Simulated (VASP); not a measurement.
# Ca4F (F-43m) in VASP: further runs, part 3 of 3

VASP 6.6.1. Earlier steps stand in the parts before.

### Step 5. Relaxation of cell and atoms, PBE (random cell by space group and Wyckoff sites (F-43m, No. 216))

The input, INCAR:

```
SYSTEM = Ca4F
ALGO = Normal ; EDIFF = 1E-6
EDIFFG = -0.04 ; ENCUT = 600
GGA = PE ; IBRION = 2
ISIF = 3 ; ISMEAR = 0
LASPH = .True. ; LCHARG = .False.
LREAL = .False. ; LWAVE = .False.
NELM = 100 ; NSW = 90
PREC = Accurate ; SIGMA = 0.1
```

The input, KPOINTS:

```
k-points
0
Gamma
  4 4 4
  0 0 0
```

The input, POSCAR:

```
Ca4F
1.0
    0.0000000000      3.8617020200      3.8617020200
    3.8617020200      0.0000000000      3.8617020200
    3.8617020200      3.8617020200      0.0000000000
Ca F
4 1
Direct
    0.3763068000      0.3763068000      0.3763068000
    0.3763068000      0.3763068000      0.8710795900
    0.3763068000      0.8710795900      0.3763068000
    0.8710795900      0.3763068000      0.3763068000
    0.5000000000      0.5000000000      0.5000000000
```

Potentials or basis: VASP PAW PBE potentials, release 64 (Ca_sv, F).

On the command line:

```sh
cat potpaw_PBE.64/Ca_sv/POTCAR potpaw_PBE.64/F/POTCAR > POTCAR
mpirun -np 1 vasp_std > vasp.out
```

OUTCAR:

```text
SYSTEM = Ca4F
   EDIFF = 1E-6
   EDIFFG = -0.04
   ENCUT = 600
   GGA = PE
   IBRION = 2
   ISIF = 3
   ISMEAR = 0
   LASPH = .True.
   LREAL = .False.
   NELM = 100
   NSW = 90
   PREC = Accurate

 ion  position               nearest neighbor table
   1  0.376  0.376  0.376-   5 1.65   3 2.70   4 2.70   2 2.70   2 2.76   3 2.76   4 2.76
   2  0.376  0.376  0.871-   5 1.65   3 2.70   4 2.70   1 2.70   1 2.76   3 2.76   4 2.76
   3  0.376  0.871  0.376-   5 1.65   2 2.70   4 2.70   1 2.70   1 2.76   2 2.76   4 2.76
   4  0.871  0.376  0.376-   5 1.65   2 2.70   3 2.70   1 2.70   2 2.76   3 2.76   1 2.76
   5  0.500  0.500  0.500-   2 1.65   3 1.65   4 1.65   1 1.65

  LATTYP: Found a face centered cubic cell.
 ALAT       =     7.7234040400

  Lattice vectors:

 A1 = (   0.0000000000,   3.8617020200,   3.8617020200)
 A2 = (   3.8617020200,   0.0000000000,   3.8617020200)
 A3 = (   3.8617020200,   3.8617020200,   0.0000000000)

Analysis of symmetry for initial positions (statically):
=====================================================================
 Subroutine PRICEL returns:
 Original cell was already a primitive cell.

 Routine SETGRP: Setting up the symmetry group for a
 face centered cubic supercell.

 Subroutine GETGRP returns: Found 24 space group operations
 (whereof 24 operations were pure point group operations)
 out of a pool of 48 trial point group operations.

The static configuration has the point symmetry T_d .

Analysis of symmetry for dynamics (positions and initial velocities):
=====================================================================
 Subroutine PRICEL returns:
 Original cell was already a primitive cell.

 Routine SETGRP: Setting up the symmetry group for a
 face centered cubic supercell.

 Subroutine GETGRP returns: Found 24 space group operations
 (whereof 24 operations were pure point group operations)
 out of a pool of 48 trial point group operations.

The dynamic configuration has the point symmetry T_d .

 Subroutine INISYM returns: Found 24 space group operations
 (whereof 24 operations are pure point group operations),
 and found     1 'primitive' translations

----------------------------------------------------------------------------------------

[... 89 lines left out ...]
   POTIM  = 0.5000    time-step for ionic-motion
   TEBEG  =    0.0;   TEEND  =   0.0 temperature during run
   PSTRESS=    0.0 pullay stress
   NELECT =      47.0000    total number of electrons
   NUPDOWN=      -1.0000    fix difference up-down
   EMIN   =  10.00;   EMAX   =-10.00  energy-range for DOS
   EFERMI =   0.00;   METHOD = LEGACY
   ISMEAR =     0;   SIGMA  =   0.10  broadening in eV -4-tet -1-fermi 0-gaus
   EFERMI_NEDOS =   21; number of points for ismear=-14 and -15
   IALGO  =     38    algorithm
   IMIX   =      4    mixing-type and parameters
     AMIX     =   0.40;   BMIX     =  1.00
     AMIX_MAG =   1.60;   BMIX_MAG =  1.00
  volume/ion in A,a.u.               =      23.04       155.45
  Fermi-wavevector in a.u.,A,eV,Ry     =   1.214280  2.294656 20.061449  1.474475
  Thomas-Fermi vector in A             =   2.349704
   LORBIT       =      0    0 simple, 1 ext, 2 COOP (PROOUT), +10 PAW based schemes
   GGA     = PE    functional components
   LHFCALC =     F    Hartree Fock is set to
   AEXX    =    0.0000 exact exchange contribution
   IVDW    =     0    specifies the selected vdW correction
   LEPSILON=     F    determine dielectric tensor
   LRPA    =     F    only Hartree local field effects (RPA)
 conjugate gradient relaxation of ions
 non-spin polarized calculation
 Gauss-broadening in eV      SIGMA  =   0.10
  energy-cutoff  :      600.00
  volume of cell :      115.18
 maximum number of plane-waves:      3860
 NGX is ok and might be reduce to    48
   NGX = 21   NGY = 21   NGZ = 21

--------------------------------------- Ionic step        1  -------------------------------------------

 number of electron      47.0000001 magnetization

 Free energy of the ion-electron system (eV)
  ---------------------------------------------------
  ext. energy  EPLUGINS =         0.00000000
  ---------------------------------------------------
  free energy    TOTEN  =         8.16631235 eV

  energy without entropy =        8.21220793  energy(sigma->0) =        8.18926014

 E-fermi :   4.1671     XC(G=0):  -9.0299

 val. band max:        4.1583402706   @ k =   0.2500   0.0000   0.0000
 cond. band min:       4.2253267538   @ k =   0.2500   0.2500   0.0000
 fundamental gap:      0.0669864832
 Fermi energy:         4.1670850509
[... 614 lines left out ...]
     27       0.1804      0.00000
     28       0.4312      0.00000

[... ionic steps 4 to 13 ...]

--------------------------------------- Ionic step       14  -------------------------------------------

 number of electron      46.9999969 magnetization

------------------------ aborting loop because EDIFF is reached ----------------------------------------
[... 73 lines left out ...]
--------------------------------------- Ionic step       16  -------------------------------------------

 number of electron      46.9999976 magnetization

 Free energy of the ion-electron system (eV)
  ---------------------------------------------------
  ext. energy  EPLUGINS =         0.00000000
  ---------------------------------------------------
  free energy    TOTEN  =       -10.70859414 eV

  energy without entropy =      -10.65321084  energy(sigma->0) =      -10.68090249

 E-fermi :   0.6051     XC(G=0):  -6.3508

 val. band max:        0.5621629806   @ k =   0.2500   0.2500   0.0000
 cond. band min:       0.6158433931   @ k =   0.5000   0.0000   0.0000
 fundamental gap:      0.0536804125
 Fermi energy:         0.6050590668
[... 278 lines left out ...]
  FREE ENERGIE OF THE ION-ELECTRON SYSTEM (eV)
  ---------------------------------------------------
  free  energy   TOTEN  =       -10.7085941434 eV

  energy  without entropy=      -10.6532108446  energy(sigma->0) =      -10.68090249

 reached required accuracy - stopping structural energy minimisation
```

OSZICAR:

```text
N       E                     dE             d eps       ncg     rms          rms(c)
DAV:   1     0.661110328113E+03    0.66111E+03   -0.26274E+04   448   0.182E+03
DAV:   2     0.483020624490E+02   -0.61281E+03   -0.60701E+03   524   0.540E+02
DAV:   3     0.128211792406E+02   -0.35481E+02   -0.34548E+02   508   0.128E+02
[... 222 lines left out ...]
DAV:   6    -0.107085876949E+02   -0.39400E-03   -0.78753E-04   720   0.106E-01    0.791E-03
DAV:   7    -0.107085941258E+02   -0.64309E-05   -0.26954E-05   560   0.243E-02    0.408E-03
DAV:   8    -0.107085925957E+02    0.15301E-05   -0.32641E-06   440   0.969E-03    0.400E-03
DAV:   9    -0.107085944019E+02   -0.18062E-05   -0.63019E-07   276   0.691E-03    0.371E-04
DAV:  10    -0.107085941434E+02    0.25852E-06   -0.85997E-08   272   0.189E-03
  16 F= -.10708594E+02 E0= -.10680902E+02  d E =-.943414E-02
```

CONTCAR:

```text
Ca4F
   1.00000000000000
     0.0000000000000000    5.0848900811810198    5.0848900811810198
     5.0848900811810198   -0.0000000000000000    5.0848900811810198
     5.0848900811810198    5.0848900811810198   -0.0000000000000000
  Ca              F
     4     1
Direct
     0.3707579684191810    0.3707579684191810    0.3707579684191810
     0.3707579684191809    0.3707579684191809    0.8877260847424633
     0.3707579684191810    0.8877260847424633    0.3707579684191810
     0.8877260847424633    0.3707579684191809    0.3707579684191810
     0.5000000000000000    0.5000000000000000    0.5000000000000000

  0.00000000E+00  0.00000000E+00  0.00000000E+00
  0.00000000E+00  0.00000000E+00  0.00000000E+00
  0.00000000E+00  0.00000000E+00  0.00000000E+00
  0.00000000E+00  0.00000000E+00  0.00000000E+00
  0.00000000E+00  0.00000000E+00  0.00000000E+00
```

Wall time 15 min (1 thread of AMD EPYC 7R43 (Zen 3), shared host); peak memory 0.3 GiB.

Results:

| Property | Result |
| --- | --- |
| Free energy | -10.7086 eV |
| Relaxed volume | 52.59 Å³/atom |
| Relaxed cell | a = 7.191 Å, b = 7.191 Å, c = 7.191 Å, α = 60.00°, β = 60.00°, γ = 60.00° |
| Space group after relaxing (to 0.05 Å) | F-43m (No. 216) |
| Energy gained by relaxing | 3775.0 meV/atom |
| Ionic steps | 16 |
| Pressure after relaxing | 0.1 GPa |
| Largest force after relaxing | 0.039 eV/Å |
| Band gap on the k mesh | none (metal or under the smearing width) |

Forces in eV/Å, atoms in the order of the input:
```
Ca   0.022  0.022  0.022
Ca  -0.022 -0.022  0.022
Ca  -0.022  0.022 -0.022
Ca   0.022 -0.022 -0.022
F    0.000  0.000  0.000
```

The path:
```csv
step,energy change (eV),largest force (eV/Å),pressure (GPa),volume (Å³)
1,0.0000,15.8664,63.24,115.18
2,-0.4784,9.6329,1.52,342.93
3,-4.6435,7.6834,2.16,287.10
4,-6.7466,7.0585,2.93,255.49
5,-10.7978,5.5490,7.81,176.12
6,-10.8073,2.8264,15.89,143.50
7,-10.9999,4.9487,9.81,163.83
8,-11.0610,4.5594,10.95,158.64
9,-17.2442,3.0347,5.50,219.05
10,-15.3054,0.2623,-6.99,396.25
11,-18.7529,0.2057,-1.78,284.49
12,-18.8258,0.4401,-0.77,271.74
13,-18.8272,0.5048,-0.52,268.74
14,-18.8652,0.2197,0.25,260.87
15,-18.8655,0.1877,0.34,260.07
16,-18.8749,0.0388,0.10,262.95
```

Final structure:
```
CELL_PARAMETERS angstrom
0.00000 5.08489 5.08489
5.08489 0.00000 5.08489
5.08489 5.08489 0.00000
ATOMIC_POSITIONS crystal
Ca 0.37076 0.37076 0.37076
Ca 0.37076 0.37076 0.88773
Ca 0.37076 0.88773 0.37076
Ca 0.88773 0.37076 0.37076
F 0.50000 0.50000 0.50000
```

Caveat: the volume moved by over 15 % at a fixed basis, so the end points are rough; an odd number of electrons without spin polarisation forces a metal; a magnetic or distorted state may lie lower.

### Step 6. Single point, PBE (random cell by space group and Wyckoff sites (F-43m, No. 216))

The input, INCAR:

```
PREC     = Accurate       # precision mode
ENCUT    = 520            # plane-wave cutoff, eV
EDIFF    = 1E-7           # SCF threshold, eV
ISMEAR   = 0              # smearing method
SIGMA    = 0.1            # smearing width, eV
LREAL    = F              # projectors in reciprocal space
LASPH    = T              # aspherical terms in the spheres
NELM     = 100            # most SCF steps
ALGO     = Normal         # electronic algorithm
ISIF     = 2              # what is computed and relaxed
LWAVE    = F              # write WAVECAR
LCHARG   = F              # write CHGCAR
GGA      = PE             # functional
NBANDS   = 32             # bands
```

The input, KPOINTS:

```
Automatic mesh
0
Gamma
  4 4 4
```

POSCAR is that of step 5.

Potentials or basis: VASP PAW PBE potentials, release 64 (Ca_sv, F).

On the command line:

```sh
cat potpaw_PBE.64/Ca_sv/POTCAR potpaw_PBE.64/F/POTCAR > POTCAR
mpirun -np 1 vasp_std > vasp.out
```

OUTCAR:

```text
PREC = Accurate
   ENCUT = 520
   EDIFF = 1E-7
   ISMEAR = 0
   LREAL = F
   LASPH = T
   NELM = 100
   ISIF = 2
   GGA = PE

 ion  position               nearest neighbor table
   1  0.376  0.376  0.376-   5 1.65   3 2.70   4 2.70   2 2.70   2 2.76   3 2.76   4 2.76
   2  0.376  0.376  0.871-   5 1.65   3 2.70   4 2.70   1 2.70   1 2.76   3 2.76   4 2.76
   3  0.376  0.871  0.376-   5 1.65   2 2.70   4 2.70   1 2.70   1 2.76   2 2.76   4 2.76
   4  0.871  0.376  0.376-   5 1.65   2 2.70   3 2.70   1 2.70   2 2.76   3 2.76   1 2.76
[... 467 lines left out ...]
  --------------------------------------------------------------------------------------
  -------------------------------------------------------------------------------------
  Total       45.4754746     45.4754746     45.4754746      0.0000000     -0.0000000      0.0000000
  in kB      632.5888732    632.5888732    632.5888732      0.0000000     -0.0000000      0.0000000
  external PRESSURE =     632.5888732 kB  Pullay stress =       0.0000000 kB

 VOLUME and BASIS-vectors are now :
 -----------------------------------------------------------------------------
  energy-cutoff  :      520.00
  volume of cell :      115.18
      direct lattice vectors                 reciprocal lattice vectors
     0.000000000  3.861702020  3.861702020    -0.129476588  0.129476588  0.129476588
     3.861702020  0.000000000  3.861702020     0.129476588 -0.129476588  0.129476588
     3.861702020  3.861702020  0.000000000     0.129476588  0.129476588 -0.129476588

 POSITION                                       TOTAL-FORCE (eV/Angst)
 -----------------------------------------------------------------------------------
      2.90637      2.90637      2.90637        -9.163897     -9.163897     -9.163897
      4.81703      4.81703      2.90637         9.163897      9.163897     -9.163897
      4.81703      2.90637      4.81703         9.163897     -9.163897      9.163897
      2.90637      4.81703      4.81703        -9.163897      9.163897      9.163897
      3.86170      3.86170      3.86170         0.000000      0.000000      0.000000
 -----------------------------------------------------------------------------------
    total drift:                                0.000069      0.000069      0.000069

  FREE ENERGIE OF THE ION-ELECTRON SYSTEM (eV)
  ---------------------------------------------------
  free  energy   TOTEN  =         8.1757432755 eV

  energy  without entropy=        8.2216339881  energy(sigma->0) =        8.19868863
```

Run time: 52 s. Hardware: 1 thread of AMD EPYC 7R43 (Zen 3), shared host; peak memory 0.21 GiB.

What came out:

| Quantity | Value |
| --- | --- |
| Free energy | 8.1757 eV |
| Pressure | 63.3 GPa |
| Largest force | 15.872 eV/Å |
| Band gap on the k mesh | none (metal or under the smearing width) |

Forces on the atoms (eV/Å):
```
Ca  -9.164 -9.164 -9.164
Ca   9.164  9.164 -9.164
Ca   9.164 -9.164  9.164
Ca  -9.164  9.164  9.164
F    0.000  0.000  0.000
```

Caveat: the pressure on the cell as given is tens of GPa; an odd number of electrons without spin polarisation forces a metal; a magnetic or distorted state may lie lower.

### Step 7. Summary

```tsv
task	cell	k mesh	cutoff (eV)	gap on the mesh (eV)	pressure (GPa)	relaxed volume (Å³/atom)	largest force (eV/Å)
single point	random cell by space group and Wyckoff sites (F-43m, No. 216)	6 × 6 × 6	520	none	0.1	-	0.01
relaxation of cell and atoms	relaxed from: random cell by space group and Wyckoff sites (F-43m, No. 216)	6 × 6 × 6	600	none	0.0	62.33	0.01
single point	random cell by space group and Wyckoff sites (F-43m, No. 216)	4 × 4 × 4	520	none	63.3	-	15.87
relaxation of cell and atoms	relaxed from: random cell by space group and Wyckoff sites (F-43m, No. 216)	4 × 4 × 4	600	none	0.1	52.59	0.04
```

Alike in all rows: level PBE; potentials or basis VASP PAW PBE potentials, release 64 (Ca_sv, F); no spin polarisation; smearing gaussian 0.1 eV.

Caveats: an odd number of electrons without spin polarisation forces a metal; a magnetic or distorted state may lie lower; the pressure on the cell as given is tens of GPa (some runs); the volume moved by over 15 % at a fixed basis, so the end points are rough (some runs).

Total energies depend on the potentials used, so only differences within one code and one set of settings carry meaning.
